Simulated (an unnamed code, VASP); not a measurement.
**GaN (F-43m): VASP beside the unnamed code**

One calculation is typed for both programs; each brings its own data sets. How far apart do they land? The cell is taken from a series of runs on this material, whose earlier steps may have relaxed, scaled, displaced or heated it; both programs get it as it stands.

Calculated with the unnamed code; plane waves, with VASP 6.6.1 beside it; r2SCAN.

### 1. Starting point

It takes space group F-43m (No. 216, cubic). The conventional cell has a = 4.566 Å, b = 4.566 Å, c = 4.566 Å, α = 90.00°, β = 90.00°, γ = 90.00°. Nearest to Ga lie 4 N at 1.98 Å. Nearest to N lie 4 Ga at 1.98 Å. Farther neighbours and most contacts between anions are not listed.

Structure file:

```xyz
2
Lattice="0.0000 2.2828 2.2828 2.2828 0.0000 2.2828 2.2828 2.2828 0.0000" Properties=species:S:1:pos:R:3 pbc="T T T"
Ga    0.0000    0.0000    0.0000
N     1.1414    1.1414    1.1414
```

### 2. VASP: single point, r2SCAN, pair 1

A single point takes one fixed geometry, so differences don't come from the geometry; what else differs is listed under the comparison.

Lines of VASP's logs that name or quote its potential files are left out.

INCAR

```
SYSTEM = GaN
PREC = Accurate
ENCUT = 580
EDIFF = 1E-06
NELM = 120
ISMEAR = -1
SIGMA = 0.01
LREAL = .FALSE.
ALGO = Normal
METAGGA = R2SCAN
LASPH = .TRUE.
NBANDS = 15
LORBIT = 11
LWAVE = .FALSE.
LCHARG = .FALSE.
ISIF = 2
GGA_COMPAT = .FALSE.
EFERMI = MIDGAP
LMIXTAU = .TRUE.
KPAR = 8
```

POSCAR

```
GaN
1.0
    0.0000000000      2.2828333974      2.2828333974
    2.2828333974      0.0000000000      2.2828333974
    2.2828333974      2.2828333974      0.0000000000
Ga N
1 1
Direct
    0.0000000000      0.0000000000      0.0000000000
    0.2500000000      0.2500000000      0.2500000000
```

KPOINTS

```
Automatic mesh
0
Gamma
10 10 10
0 0 0
```

Potentials, in the order of the species: Ga_d and N (PBE family, release 64).

The run is started by

```bash
$ mpirun -np 8 vasp_std
```

Numbers of over 12 decimals in the logs are rounded to 6 here.

Log:

```text
[banner, memory and clock lines left out]
running    8 mpi-ranks, on    1 nodes
 distrk:  each k-point on    1 cores,    8 groups
 distr:  one band on    1 cores,    1 groups

 POSCAR found type information on POSCAR GaN
 POSCAR found :  2 types and       2 ions
|                                                                             |
|           W    W    AA    RRRRR   N    N  II  N    N   GGGG   !!!           |
|           W    W   A  A   R    R  NN   N  II  NN   N  G    G  !!!           |
|           W    W  A    A  R    R  N N  N  II  N N  N  G       !!!           |
|           W WW W  AAAAAA  RRRRR   N  N N  II  N  N N  G  GGG   !            |
|           WW  WW  A    A  R   R   N   NN  II  N   NN  G    G                |
|           W    W  A    A  R    R  N    N  II  N    N   GGGG   !!!           |
|                                                                             |
|     For optimal performance we recommend to set                             |
|       NCORE = 2 up to number-of-cores-per-socket                            |
|     NCORE specifies how many cores store one orbital (NPAR=cpu/NCORE).      |
|     This setting can greatly improve the performance of VASP for DFT.       |
|     The default, NCORE=1 might be grossly inefficient on modern             |
|     multi-core architectures or massively parallel machines. Do your        |
|     Unfortunately you need to use the default for GW and RPA                |
|     calculations (for HF NCORE is supported but not extensively tested      |
|     yet).                                                                   |
|                                                                             |

|                                                                             |
|               ----> ADVICE to this user running VASP <----                  |
|                                                                             |
|     You enforced a specific xc type in the INCAR file but a different       |
|     [... a line on the potential file left out ...]
|     I HOPE YOU KNOW WHAT YOU ARE DOING!                                     |
|                                                                             |

 LDA part: xc-table for (None), standard interpolation
 POSCAR, INCAR and KPOINTS ok, starting setup
 FFT: planning ... GRIDC
 FFT: planning ... GRID_SOFT
 FFT: planning ... GRID
 WAVECAR not read
 entering main loop
       N       E                     dE             d eps       ncg     rms          rms(c)
DAV:   1     0.845123597426E+02    0.84512E+02   -0.10281E+04  1528   0.236E+03
DAV:   2    -0.191963272525E+02   -0.10371E+03   -0.96821E+02  1627   0.384E+02
DAV:   3    -0.266536337499E+02   -0.74573E+01   -0.74215E+01  1543   0.864E+01
DAV:   4    -0.267542446146E+02   -0.10061E+00   -0.10058E+00  1805   0.109E+01
DAV:   5    -0.267555370061E+02   -0.12924E-02   -0.12924E-02  1614   0.109E+00    0.703E+00
DAV:   6    -0.215496505262E+02    0.52059E+01   -0.36005E+00  2115   0.441E+01    0.261E+00
DAV:   7    -0.219255611634E+02   -0.37591E+00   -0.59552E-01  1742   0.950E+00    0.176E+00
DAV:   8    -0.217390565575E+02    0.18650E+00   -0.32293E-01  1566   0.700E+00    0.135E+00
DAV:   9    -0.217981052808E+02   -0.59049E-01   -0.18058E-01  1410   0.499E+00    0.671E-01
DAV:  10    -0.218750461366E+02   -0.76941E-01   -0.50999E-02  1438   0.316E+00    0.316E-01
DAV:  11    -0.218834335958E+02   -0.83875E-02   -0.17278E-03  1960   0.474E-01    0.301E-01
DAV:  12    -0.218814612536E+02    0.19723E-02   -0.11640E-04  1452   0.122E-01    0.258E-01
DAV:  13    -0.218777882659E+02    0.36730E-02   -0.31528E-03  1563   0.625E-01    0.173E-01
DAV:  14    -0.218777543948E+02    0.33871E-04   -0.21260E-04  1663   0.162E-01    0.148E-01
DAV:  15    -0.218777825086E+02   -0.28114E-04   -0.51576E-06  1809   0.217E-02    0.143E-01
DAV:  16    -0.218778422782E+02   -0.59770E-04   -0.59273E-05  1473   0.101E-01    0.286E-02
DAV:  17    -0.218778512924E+02   -0.90142E-05   -0.15462E-05  1682   0.822E-02    0.207E-02
DAV:  18    -0.218778537261E+02   -0.24337E-05   -0.35119E-06  1592   0.238E-02    0.115E-02
DAV:  19    -0.218778545010E+02   -0.77492E-06   -0.29286E-06  1485   0.226E-02
   1 F= -.21877855E+02 E0= -.21877855E+02  d E =0.000000E+00
```

From OUTCAR (step 2):

```text
ion  position               nearest neighbor table
   1  0.000  0.000  0.000-   2 1.98   2 1.98   2 1.98   2 1.98
   2  0.250  0.250  0.250-   1 1.98   1 1.98   1 1.98   1 1.98

  LATTYP: Found a face centered cubic cell.
 ALAT       =     4.5656667948

 Subroutine GETGRP returns: Found 24 space group operations
 (whereof 24 operations were pure point group operations)

The static configuration has the point symmetry T_d .

 Found     47 irreducible k-points:

   k-points           NKPTS =     47   k-points in BZ     NKDIM =     47   number of bands    NBANDS=     15

   dimension x,y,z NGX =    28 NGY =   28 NGZ =   28
   dimension x,y,z NGXF=    56 NGYF=   56 NGZF=   56

   ENCUT  =  580.0 eV  42.63 Ry    6.53 a.u.   6.34  6.34  6.34*2*pi/ulx,y,z

   NELECT =      18.0000    total number of electrons

 k-points in reciprocal lattice and weights: Automatic mesh
   0.00000000  0.00000000  0.00000000       0.001
   0.10000000  0.00000000  0.00000000       0.008
   0.20000000  0.00000000  0.00000000       0.008
   0.30000000  0.00000000  0.00000000       0.008
   0.40000000  0.00000000  0.00000000       0.008
   0.50000000  0.00000000  0.00000000       0.004
   0.10000000  0.10000000  0.00000000       0.006
   0.20000000  0.10000000  0.00000000       0.024
   0.30000000  0.10000000  0.00000000       0.024
[...]
-0.30000000  0.40000000  0.20000000       0.024
  -0.30000000  0.50000000  0.20000000       0.012

 average (electrostatic) potential at core
       1 -68.7462       2 -65.3871

 E-fermi :   5.5349

 k-point     1 :       0.0000    0.0000    0.0000
  band No.  band energies     occupation
    ...
      5      -8.8949      2.00000
      6      -8.8949      2.00000
      7       4.6046      2.00000
      8       4.6046      2.00000
      9       4.6046      2.00000
     10       6.4652      0.00000
     11      15.3537      0.00000
     12      15.3537      0.00000
     13      15.3537      0.00000
     14      22.6096      0.00000
    ...

 k-point     2 :       0.1000    0.0000    0.0000
  band No.  band energies     occupation
    ...
      5      -8.8959      2.00000
      6      -8.8959      2.00000
      7       3.4998      2.00000
      8       4.5006      2.00000
      9       4.5007      2.00000
     10       7.3451      0.00000
     11      14.8534      0.00000
     12      15.5164      0.00000
     13      15.5165      0.00000
     14      22.6352      0.00000
    ...

 k-point     3 :       0.2000    0.0000    0.0000
  band No.  band energies     occupation
    ...
      5      -8.8947      2.00000
      6      -8.8947      2.00000
      7       1.6856      2.00000
      8       4.2443      2.00000
      9       4.2443      2.00000
     10       8.4729      0.00000
     11      14.0781      0.00000
     12      15.7761      0.00000
     13      15.7761      0.00000
     14      21.5463      0.00000
    ...

  Total       -1.0459371     -1.0459371     -1.0459371      0.0000000     -0.0000000      0.0000000
  in kB      -70.4309403    -70.4309403    -70.4309403      0.0000000     -0.0000000      0.0000000
  external PRESSURE =     -70.4309403 kB  Pullay stress =       0.0000000 kB

  energy-cutoff  :      580.00
  volume of cell :       23.79
      direct lattice vectors                 reciprocal lattice vectors
     0.000000000  2.282833397  2.282833397    -0.219026058  0.219026058  0.219026058
     2.282833397  0.000000000  2.282833397     0.219026058 -0.219026058  0.219026058
     2.282833397  2.282833397  0.000000000     0.219026058  0.219026058 -0.219026058

 POSITION                                       TOTAL-FORCE (eV/Angst)
 -----------------------------------------------------------------------------------
      0.00000      0.00000      0.00000         0.000000      0.000000      0.000000
      1.14142      1.14142      1.14142        -0.000000     -0.000000     -0.000000
 -----------------------------------------------------------------------------------
    total drift:                               -0.000002     -0.000002     -0.000001

  FREE ENERGIE OF THE ION-ELECTRON SYSTEM (eV)
  ---------------------------------------------------
  free  energy   TOTEN  =       -21.8778545010 eV

  energy  without entropy=      -21.8778545010  energy(sigma->0) =      -21.87785450

 total charge
# of ion       s       p       d       tot
------------------------------------------
    1        0.750   0.834  10.165  11.749
    2        1.230   2.510   0.000   3.741
--------------------------------------------------
tot          1.980   3.344  10.165  15.490

[... 3 further parts left out ...]
```

The run ends at a pressure of -7.04 GPa.

### 3. The unnamed code: single point, r2SCAN, pair 1

The unnamed code runs on its PAW soft_1 files.

The same cell, functional, mesh and smearing now go to the unnamed code.

input.yaml

```yaml
crystal:
  lattice:
    - [0.0, 2.2828333974, 2.2828333974]
    - [2.2828333974, 0.0, 2.2828333974]
    - [2.2828333974, 2.2828333974, 0.0]
  atoms:
    - { symbol: Ga, position: [0.0, 0.0, 0.0] }
    - { symbol: "N", position: [0.25, 0.25, 0.25] }
basis:
  ecutwfc: 500
  xc_grid: 2
hamiltonian:
  xc: r2scan
  pseudopotentials: { kind: paw, paw: { folder: soft_1 } }
kpoints:
  mp_grid: { grid: [10, 10, 10] }
scf:
  occupations: { method: fermi_dirac, width: 0.01 }
  max_iter: 80
```

The run is started by

```bash
$ dft run input.yaml --threads 4 --pin off --max-ram 7536MiB --backend cpu --events-out ev --progress --plain --runs-dir out
```

Log:

```text
Engine: dft, x86_64-unknown-linux-gnu
Pseudopotentials: kind: paw
Pseudopotential: Ga, paw, valence charge 13, recommended cutoff 500 eV (meta_gga), soft_1/Ga.paw
Pseudopotential: N, paw, valence charge 5, recommended cutoff 500 eV (meta_gga), soft_1/N.paw
Functional definition: r2SCAN
  parameter k0 = 0.174
  parameter k1 = 0.065
  parameter a1 = 4.9479
  exchange = r2scan_x(k0 = k0, k1 = k1, a1 = a1)
  correlation = r2scan_c
Crystal: 2 atoms, lattice volume = 23.793 Å³
Basis set: ecut = 500 eV, 609 PW (Γ), exchange–correlation on 48×48×48 points (8 copies of the dense FFT grid, shifted against one another)
Bands: 13, of which v1, the nominal top of the filled ones, is band 9 counted from 1 (8 counted from 0)
Symmetry: 24 space group operations
Space group: F-43m (ITA 216), of the structure as read, at distance tolerance 2.9e-5 Å
k-points: 47 of 1000 (time reversal used)
Non-local potential: Ga, projectors of the file, l = 0: 2, l = 1: 2, l = 2: 3, l = 3: 1
Non-local potential: N, projectors of the file, l = 0: 2, l = 1: 2, l = 2: 1
PAW form: soft (Blöchl's): semilocal exchange-correlation on the pseudo side does not see the compensation charge
PAW frozen core: Ga, regenerated for the run's functional (the file was generated under x = pbe(κ = 0.804, μ = 0.219515), c = pbe(β = 0.066725))
PAW frozen core: N, regenerated for the run's functional (the file was generated under x = pbe(κ = 0.804, μ = 0.219515), c = pbe(β = 0.066725))
PAW one-centre angular grid: Ga, 590 points (default); XC on 160 Gauss nodes
PAW one-centre angular grid: N, 302 points (default); XC on 160 Gauss nodes
Initial density: superposition of atomic densities (chi_scale 0.1, normalization cell, long waves kept (reshape's long-wave potential 0.00 eV rms))
Initial wavefunctions: pseudopotential atomic-orbital guess
Functional: x = r2scan, c = r2scan; τ floored in thin density (d = 2e-4 eV/Å³)
SCF iter   1: F=—  HF=-4176.790333 eV  |F-HF|=—  |Δ(HF+E_count)|=         —  Δρ=1.10e-1  dr2=2.30e0  dr2_τ=2.52e-1  ethr=3.10e-3  ⟨swp⟩=4.7  Hψ=3105  notcnv=0
preconditioner: auto → none  [insulator: Δε(μ)=2.417 eV  Ē_g=19.893 eV  σ=0.010 eV  W_gap=1.00  n_scr=8 (ndim 8)  ℏωp=32.3 eV  f_vac=0.000  D(μ)=0.00/eV (n_scr^D=0)  ε∞_Penn≈3.6]
SCF iter   2: F=—  HF=-4176.388134 eV  |F-HF|=—  |Δ(HF+E_count)|=   4.02e-1  Δρ=5.39e-2  dr2=3.43e-1  dr2_τ=9.07e-2  ethr=3.10e-3  ⟨swp⟩=2.1  Hψ=1605  notcnv=0
SCF iter   3: F=—  HF=-4176.354085 eV  |F-HF|=—  |Δ(HF+E_count)|=   3.40e-2  Δρ=2.06e-2  dr2=5.55e-2  dr2_τ=5.17e-3  ethr=1.91e-3  ⟨swp⟩=2.0  Hψ=938  notcnv=0
SCF iter   4: F=—  HF=-4176.353726 eV  |F-HF|=—  |Δ(HF+E_count)|=   3.59e-4  Δρ=1.29e-2  dr2=1.67e-2  dr2_τ=2.35e-4  ethr=3.08e-4  ⟨swp⟩=2.3  Hψ=1317  notcnv=0
SCF iter   5: F=—  HF=-4176.349397 eV  |F-HF|=—  |Δ(HF+E_count)|=   4.33e-3  Δρ=2.64e-3  dr2=6.52e-4  dr2_τ=1.61e-5  ethr=9.30e-5  ⟨swp⟩=2.0  Hψ=1174  notcnv=0
SCF iter   6: F=—  HF=-4176.349311 eV  |F-HF|=—  |Δ(HF+E_count)|=   8.60e-5  Δρ=4.20e-4  dr2=1.80e-5  dr2_τ=2.51e-7  ethr=3.62e-6  ⟨swp⟩=2.0  Hψ=1177  notcnv=0
SCF iter   7: F=—  HF=-4176.349311 eV  |F-HF|=—  |Δ(HF+E_count)|=   1.13e-7  Δρ=3.30e-5  dr2=1.58e-7  dr2_τ=1.66e-9  ethr=1.00e-7  ⟨swp⟩=2.7  Hψ=1050  notcnv=0
SCF iter   8: F=-4176.349311 eV  HF=-4176.349311 eV  |F-HF|=5.25e-10  |Δ(HF+E_count)|=   1.20e-8  Δρ=3.38e-6  dr2=2.08e-9  dr2_τ=4.85e-11  ethr=5.56e-10  ⟨swp⟩=2.3  Hψ=1247  notcnv=0
SCF 1 converged in 8 iterations: F = -4176.349311 eV  dr2 = 2.08e-9
  greatest PAW one-centre occupation: 0.994 electrons in one spin orbital (limit 2), on the Ga atom at site 0 (counted from 0), in its partial waves of l = 2
SCF converged after 8 iterations
Free energy (F): -4176.349311 eV
Harris-Foulkes:  -4176.349311 eV  (|F-HF|=5.25e-10)
Internal energy: -4176.349311 eV  (E = F + TS)
E sigma→0 (E₀):  -4176.349311 eV
Fermi energy:    9.725020 eV
--- Per-component energies (eV) ---
  E_band       = -25.899012
  E_kinetic    = 238.618327
  E_local      = -1447.364303  (includes V_loc(G=0)·N_el)
  E_nonlocal   = -53.174344
  E_hartree    = 909.733114
  E_xc         = -115.182072
  E_vxc        = -139.102497  (∫ρ·V_xc dr)
  E_paw        = -2141.259855  (= ΣΔE_a)
  E_vpaw       = -451.953381  (= ΣTr[D̂ρ^β])
  E_aug_tail   = -0.000007  (compensation charges beyond the density's cutoff)
  E_vtau       = 7.611951  (kinetic-family band-sum trace: ∫τ·v_τ [+ j·A + Jᵃ·Aᵃ] dr)
  E_ewald      = -1567.037541
  E_core_change = -0.682630  (= ΣΔE_core)
  E_smearing   = -0.000000  (= −TS)
  E_closure    = -0.000000  (closes the sum)
  Σ components = -4176.349311   (vs F -4176.349311, Δ=0.00e0)
```

The job ended after 0.76 s (4 threads of Intel Xeon Platinum 8559C (Emerald Rapids), shared host; peak memory 0.36 GiB).

The column dr2 measures how far the density is from self-consistency, as an energy; F and HF (Harris–Foulkes) agree once it is small.

### 4. Differences

Known differences besides the potentials themselves: VASP keeps PBE cores, the unnamed code makes them for the functional; the cutoff is 500 eV in the unnamed code and 580 eV in VASP. Total energies have different zeros and are not compared.

Compared:

| quantity | unnamed code | VASP | difference |
| --- | --- | --- | --- |
| gap on the k mesh (eV) | 1.868 | 1.861 | +0.008 |

A gap on the mesh is an upper bound, since the band edges may lie between its points.

(Part 1 of 3 ends here.)

[Lines on the potential files, build, host, timing and source positions are cut from VASP's logs without a mark.]

[Logs are printed without paths, hosts, clocks, repeated set-up lines and the standing remarks that a program may print on its own settings, such as how far it seeks lower states.]

[Hosts, paths, dates, database ids (printed as entryN), source tags and the programs' standing remarks are cut or masked in the printed files.]

[VASP runs that did not converge can be left out without a line of their own.]
